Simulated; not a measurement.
BaFBr built on the PbFCl prototype at its r2SCAN geometry, run in a PAW code at 3 levels of theory. Note: simulated data, non-magnetic, for a generated structure that need not be the stable one.

The LDA input:
```yaml
crystal:
  lattice:
    - [4.5229676035, 0.0, 0.0]
    - [0.0, 4.5229676035, 0.0]
    - [0.0, 0.0, 7.4791023156]
  atoms:
    - { symbol: F, position: [0.5, 0.5, 0.0] }
    - { symbol: F, position: [0.0, 0.0, 0.0] }
    - { symbol: Ba, position: [0.5, 0.0, 0.8097106727] }
    - { symbol: Ba, position: [0.0, 0.5, 0.1902893273] }
    - { symbol: Br, position: [0.5, 0.0, 0.3492974933] }
    - { symbol: Br, position: [0.0, 0.5, 0.6507025067] }
kpoints:
  mp_grid: { grid: [6, 6, 4] }
  band_path:
    path:
      - [0.0, 0.0, 0.0]
      - [0.0, 0.5, 0.0]
      - [0.5, 0.5, 0.0]
      - [0.0, 0.0, 0.5]
      - [0.0, 0.5, 0.5]
      - [0.5, 0.5, 0.5]
    npoints: 1
hamiltonian:
  xc: lda
scf:
  occupations: { method: fixed }
  n_extra_bands: 5
output:
  forces: true
  stress: true
  eigenvalues: true
```

Main results, then, where recorded, the levels near the gap in eV from the Fermi energy (columns number the bands from 0), one row a point of the path (Γ, X, M, Z, R, A):
```
Crystal: 6 atoms, lattice volume = 153.002 Å³
Symmetry: 16 space group operations
Space group: P4/nmm (ITA 129)
```
```
Basis set: ecut = 420 eV, 2985 PW (Γ)
k-points: 30 of 144
SCF 1 converged in 7 iterations: F = -18547.762218 eV  dr2 = 5.49e-9
Free energy (F): -18547.762218 eV
Fermi energy:    4.451477 eV
--- Forces (eV/Å), atoms counted from 1 ---
  atom   1  F       0.00000      0.00000      0.00000
  atom   2  F       0.00000      0.00000      0.00000
  atom   3  Ba      0.00000      0.00000      0.20469
  atom   4  Ba      0.00000      0.00000    -0.20469
  atom   5  Br      0.00000      0.00000    -0.02868
  atom   6  Br      0.00000      0.00000      0.02868
--- Stress (GPa, compression-positive) ---
       -3.863518       0.000000       0.000000
        0.000000      -3.863518       0.000000
        0.000000       0.000000      -3.582902
  P = ⅓ Tr σ = -3.7700 GPa (-37.700 kbar)
```
```tsv
band_21	band_22	band_23	band_24	band_25	band_26
-0.047	0.000	0.000	4.647	4.973	5.893
-0.668	-0.328	-0.328	5.687	5.687	6.146
-0.660	-0.327	-0.327	6.034	6.034	6.605
-0.578	-0.062	-0.062	5.243	5.360	5.998
-0.634	-0.296	-0.296	5.914	5.914	6.935
-0.616	-0.321	-0.321	6.702	6.702	6.914
```

With LDA the gap is 4.65 eV and direct, at Γ.

PBE+SOC. Against the first input these blocks differ (the band path and keys that only write files left aside):
```yaml
hamiltonian:
  xc: pbe
scf:
  occupations: { method: fixed }
  n_extra_bands: 10
magnetization:
  noncollinear: true
  spin_orbit: true
```

```
Basis set: ecut = 420 eV, 2985 PW (Γ)
k-points: 30 of 144
SCF 1 converged in 9 iterations: F = -19105.585591 eV  dr2 = 9.02e-9
Free energy (F): -19105.585591 eV
Fermi energy:    4.926659 eV
--- Forces (eV/Å), atoms counted from 1 ---
  atom   1  F       0.00000      0.00000      0.00000
  atom   2  F       0.00000      0.00000      0.00000
  atom   3  Ba      0.00000      0.00000    -0.07228
  atom   4  Ba      0.00000      0.00000      0.07228
  atom   5  Br      0.00000      0.00000      0.05701
  atom   6  Br      0.00000      0.00000    -0.05701
--- Stress (GPa, compression-positive) ---
        0.984828       0.000000       0.000000
        0.000000       0.984828       0.000000
        0.000000       0.000000       1.062402
  P = ⅓ Tr σ = 1.0107 GPa (10.107 kbar)
```
```tsv
band_42	band_43	band_44	band_45	band_46	band_47	band_48	band_49	band_50	band_51	band_52	band_53
-0.552	-0.552	-0.030	-0.030	0.000	0.000	4.709	4.709	5.197	5.197	5.927	5.927
-0.835	-0.835	-0.434	-0.434	-0.434	-0.434	5.733	5.733	5.733	5.733	6.185	6.185
-0.857	-0.857	-0.426	-0.426	-0.426	-0.426	6.088	6.088	6.088	6.088	6.629	6.629
-0.685	-0.685	-0.303	-0.303	-0.063	-0.063	5.287	5.287	5.413	5.413	6.164	6.164
-0.819	-0.819	-0.400	-0.400	-0.400	-0.400	5.958	5.958	5.958	5.958	6.924	6.924
-0.826	-0.826	-0.413	-0.413	-0.413	-0.413	6.717	6.717	6.717	6.717	6.944	6.944
```

With PBE+SOC the gap is 4.71 eV and direct, at Γ. The mean pressure at these positions is +1.01 GPa, compression counted positive.

r2SCAN. Against the first input these blocks differ (the band path and keys that only write files left aside):
```yaml
hamiltonian:
  xc: r2scan
```

```
Basis set: ecut = 500 eV, 3879 PW (Γ)
k-points: 30 of 144
SCF 1 converged in 7 iterations: F = -19148.995635 eV  dr2 = 7.95e-9
Free energy (F): -19148.995635 eV
Fermi energy:    4.367176 eV
--- Forces (eV/Å), atoms counted from 1 ---
  atom   1  F       0.00000      0.00000      0.00000
  atom   2  F       0.00000      0.00000      0.00000
  atom   3  Ba      0.00000      0.00000      0.00439
  atom   4  Ba      0.00000      0.00000    -0.00439
  atom   5  Br      0.00000      0.00000    -0.00455
  atom   6  Br      0.00000      0.00000      0.00455
--- Stress (GPa, compression-positive) ---
        0.011585       0.000000       0.000000
        0.000000       0.011585       0.000000
        0.000000       0.000000      -0.031122
  P = ⅓ Tr σ = -0.0027 GPa (-0.027 kbar)
```
```tsv
band_21	band_22	band_23	band_24	band_25	band_26
-0.033	0.000	0.000	5.400	6.176	6.696
-0.650	-0.309	-0.309	6.512	6.512	6.958
-0.634	-0.307	-0.307	6.898	6.898	7.422
-0.500	-0.059	-0.059	6.022	6.087	7.089
-0.620	-0.277	-0.277	6.730	6.730	7.745
-0.596	-0.304	-0.304	7.524	7.524	7.812
```

With r2SCAN the gap is 5.40 eV and direct, at Γ. The mean stress is close to zero (0.00 GPa).

Totals of different functionals, or with and without spin-orbit coupling, can't be compared.

Only the levels marked +SOC include spin-orbit coupling.

Time and hardware: 6 timed runs behind this (inputs of 6 atoms) took 3.1 to 29 s of wall time each (median 14 s), on 4 threads of Arm Neoverse V1. Of these: LDA single point, 3.1 s; PBE band structure, 5.3 s; r2SCAN single point, 7 s; PBE relaxation, 21 s; r2SCAN relaxation, 29 s. Launch command: `dft run input.yaml --threads 4 --pin off --max-ram 7372MiB --backend cpu --events-out ev --progress --plain --runs-dir out`. This isn't a like-for-like benchmark. The hosts were shared, and the program was a development build.
